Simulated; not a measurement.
Elements on the sites of an ideal bcc lattice, at a guessed lattice constant:

```
Si Ge Ir
1.0
     6.53043    0.00000    0.00000
     0.00000    6.53043    0.00000
     0.00000    0.00000    6.53043
Si Ge Ir
8 7 1
Cartesian
  3.2652 0.0000 0.0000
  0.0000 3.2652 0.0000
  1.6326 1.6326 1.6326
  3.2652 0.0000 3.2652
  4.8978 1.6326 1.6326
  1.6326 1.6326 4.8978
  3.2652 3.2652 3.2652
  1.6326 4.8978 4.8978
  0.0000 0.0000 0.0000
  0.0000 0.0000 3.2652
  3.2652 3.2652 0.0000
  0.0000 3.2652 3.2652
  1.6326 4.8978 1.6326
  4.8978 1.6326 4.8978
  4.8978 4.8978 4.8978
  4.8978 4.8978 1.6326
```

Cell and atoms were relaxed without symmetry on coarser meshes and computed once more. The calculation used DFT PBE, scalar-relativistic, plane waves, PAW.

Plane waves to 420 eV, a k mesh through Γ of 6×5×5 on the computed 16-atom cell and Gaussian smearing (0.10 eV); no spin polarisation.

The relaxation ran on 2×2×2 (shifted) and then 3×3×4 k points with a smearing of 0.1 eV, from sites shaken by 0.02 Å.

Q: What does the relaxation give?

A: A volume of 19.07 Å³/atom and no gap on the mesh. It lies 0.18 eV/atom above the elements' standard states (static lattices, no corrections for gases). The atoms leave their sites by 1.28 Å (root mean square) and 2.27 Å at most, and the cell stretches by up to 14.3 % at fixed volume, so the lattice hasn't survived.

```
Si Ge Ir
1.0
     6.10309    0.27383   -0.07929
     0.27943    7.63891    0.10329
    -0.02155    0.06132    6.55541
Si Ge Ir
8 7 1
Direct
  0.61344 0.85082 0.92867
  0.83738 0.48485 0.01635
  0.35160 0.21652 0.26813
  0.44225 0.93985 0.42883
  0.94879 0.25475 0.26589
  0.41892 0.13803 0.92198
  0.61771 0.41190 0.39866
  0.27054 0.86057 0.73341
  0.95213 0.95031 0.13394
  0.00786 0.12140 0.79059
  0.17708 0.56126 0.82772
  0.03902 0.55458 0.45262
  0.27867 0.70950 0.20571
  0.55855 0.39645 0.76944
  0.80489 0.86439 0.59948
  0.69196 0.70349 0.25610
```

The final mesh leaves forces up to 0.14 eV/Å and stresses up to 0.5 GPa: the relaxation ran on a coarser mesh, so the cell's shape, its bonds and its energy belong partly to that mesh.

Spin-orbit coupling is left out, which matters for the bands of heavy elements.

Cost: 2 runs of about 16 core-minutes in all (earlier runs that led there not counted), on Intel Xeon Platinum 8488C (Sapphire Rapids) (shared hosts).